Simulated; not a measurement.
**CuLaS2: the cell at several levels of theory**

One table from this session's results is given with a row withheld; the runs are named, their logs left out.

Code: an electronic-structure code. PAW datasets, plane waves, zero pressure. No spin polarisation. The prototype was imposed, so other structures may be more stable.

### The structure to begin with

Space group P4/mmm (No. 123), tetragonal; a = 4.007 Å, c = 5.666 Å in the conventional setting, 22.74 Å³ an atom. Cu has 6 S at 2.83 Å; S has 2 Cu at 2.83 Å and 4 La at 2.83 Å; La has 6 S at 2.83 Å; S has 2 La at 2.83 Å and 4 Cu at 2.83 Å.

Structure file:

```cif
data_structure
_symmetry_space_group_name_H-M 'P 1'
_symmetry_Int_Tables_number 1
_cell_length_a 4.0067
_cell_length_b 4.0067
_cell_length_c 5.6663
_cell_angle_alpha 90.000
_cell_angle_beta 90.000
_cell_angle_gamma 90.000
_cell_volume 90.96
loop_
_atom_site_label
_atom_site_type_symbol
_atom_site_fract_x
_atom_site_fract_y
_atom_site_fract_z
_atom_site_occupancy
Cu1 Cu 0.00000 0.00000 0.00000 1
S1 S 0.00000 0.00000 0.50000 1
La1 La 0.50000 0.50000 0.50000 1
S2 S 0.50000 0.50000 0.00000 1
```

Set-up of the first run:

Contents of input.yaml:

```yaml
crystal:
  lattice:
    - [4.0066734974, 0.0, 0.0]
    - [0.0, 4.0066734974, 0.0]
    - [0.0, 0.0, 5.666292]
  atoms:
    - { symbol: Cu, position: [0.0, 0.0, 0.0] }
    - { symbol: S, position: [0.0, 0.0, 0.5] }
    - { symbol: La, position: [0.5, 0.5, 0.5] }
    - { symbol: S, position: [0.5, 0.5, 0.0] }
kpoints:
  mp_grid: { grid: [6, 6, 4] }
hamiltonian:
  xc: pbe
scf:
  occupations: { method: fermi_dirac, width: 0.02 }
relax:
  f_tol: 0.005
  cell: {}
```

The run is started by

```console
dft run input.yaml --threads 2 --pin off --max-ram 2211MiB --backend cpu --events-out ev --progress --plain --runs-dir out
```

Steps of the session up to this table: Relaxation with PBE; Relaxing with r2SCAN; Relaxation with PBEsol; LDA: cell and atoms; HSE06: cell and atoms.

One of the session's tables, all rows but one given; the rest of the session is left out.

| level | a (Å) | c (Å) | volume (Å³/atom) |
| --- | --- | --- | --- |
| PBE | 4.057 | 5.517 | 22.704 |
| r2SCAN | 4.052 | 5.512 | 22.626 |
| PBEsol | 3.986 | 5.451 | 21.655 |
| LDA | 3.950 | 5.413 | 21.109 |
| HSE06 | ? | ? | ? |

Q: Estimate the row for HSE06 from the others.

As computed: a (Å): 4.078; c (Å): 5.502; volume (Å³/atom): 22.875. In the column «a (Å)» it is the highest.

From the start to the first minimum the volume moved by -0.2 %. The volume runs from LDA (least) to HSE06 (most), a spread of 8.4 %, or 2.7 % in length if all axes shared it alike. LDA's volume lies 7.0 % below PBE's. The meshes differ: PBE 6×6×4, r2SCAN 6×6×4, PBEsol 6×6×4, LDA 6×6×4, HSE06 4×4×4.

Wall time of the runs with 4 atoms in the input: PBE relaxation, 15 s; LDA relaxation, 16 s; PBEsol relaxation, 17 s; r2SCAN relaxation, 26 s; HSE06 relaxation, 3.2 min. They ran on 2 threads of Arm Neoverse V1. The times give a sense of scale, and aren't a controlled comparison. The hosts were shared, and the program was a development build.
